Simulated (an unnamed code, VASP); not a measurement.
This is a calculation of TaN for the unnamed code.

Contents of input.yaml:

```yaml
crystal:
  lattice:
    - [2.7504029703, 0.0, 0.0]
    - [0.0, 2.7504029703, 0.0]
    - [0.0, 0.0, 2.7504029703]
  atoms:
    - { symbol: Ta, position: [0.0, 0.0, 0.0] }
    - { symbol: "N", position: [0.5, 0.5, 0.5] }
hamiltonian:
  xc: pbe
  pseudopotentials: { kind: paw, paw: { folder: soft_1 } }
kpoints:
  mp_grid: { grid: [10, 10, 10] }
scf:
  occupations: { method: fermi_dirac, width: 0.05 }
output:
  forces: true
  stress: true
  eigenvalues: true
```

Potentials or basis: unnamed-code PAW soft_1.

The run is started by

```sh
$ dft run input.yaml --threads 1 --pin off --max-ram 3584MiB --backend cpu --events-out ev --progress --plain --runs-dir out
```

**Question.** Translate it to VASP 6.6.1. Potentials there: VASP PAW PBE potentials, release 64 (Ta_pv, N).

**Answer.** As run (the cutoff follows the program's own potentials):

Contents of INCAR:

```
ALGO     = Normal         # electronic algorithm
EDIFF    = 1E-6           # SCF threshold, eV
ENCUT    = 520            # plane-wave cutoff, eV
GGA      = PE             # functional
ISIF     = 2              # what is computed and relaxed
ISMEAR   = -1             # smearing method
LASPH    = T              # aspherical terms in the spheres
LCHARG   = F              # write CHGCAR
LREAL    = F              # projectors in reciprocal space
LWAVE    = F              # write WAVECAR
NBANDS   = 15             # bands
NELM     = 80             # most SCF steps
PREC     = Accurate       # precision mode
SIGMA    = 0.05           # smearing width, eV
```

Contents of KPOINTS:

```
k-points
0
Gamma
  10 10 10
```

The input POSCAR:

```
TaN
1.0
    2.7504029703      0.0000000000      0.0000000000
    0.0000000000      2.7504029703      0.0000000000
    0.0000000000      0.0000000000      2.7504029703
Ta N
1 1
Direct
    0.0000000000      0.0000000000      0.0000000000
    0.5000000000      0.5000000000      0.5000000000
```

Potentials or basis: VASP PAW PBE potentials, release 64 (Ta_pv, N).

Command:

```console
$ cat potpaw_PBE.64/Ta_pv/POTCAR potpaw_PBE.64/N/POTCAR > POTCAR
$ mpirun -np 1 vasp_std > vasp.out
```

Both were run:

|  | VASP | unnamed code | unnamed code less VASP |
| --- | --- | --- | --- |
| gap on the k mesh at the Fermi level (eV) | none | none | - |
| pressure (GPa) | 0.2 | -0.6 | -0.84 |

A gap of «none» marks a metal or a gap that the smearing closes. The functional is the same, so the differences come from potentials, cutoffs and numerics. The two sets of potentials don't hold the same shells in valence.

The runs have no spin-orbit coupling, so splittings on Ta are missing.

Run times:

- unnamed code: 0.78 s of wall time on 1 thread of an Intel Xeon at 2.3 GHz, started by `dft run input.yaml --threads 1 --pin off --max-ram 3584MiB --backend cpu --events-out ev --progress --plain --runs-dir out`.

Each run was timed once on a host shared with other jobs, which can slow it. A time includes anything else that the run computed. The unnamed code was a development build. These times show the scale of the cost.
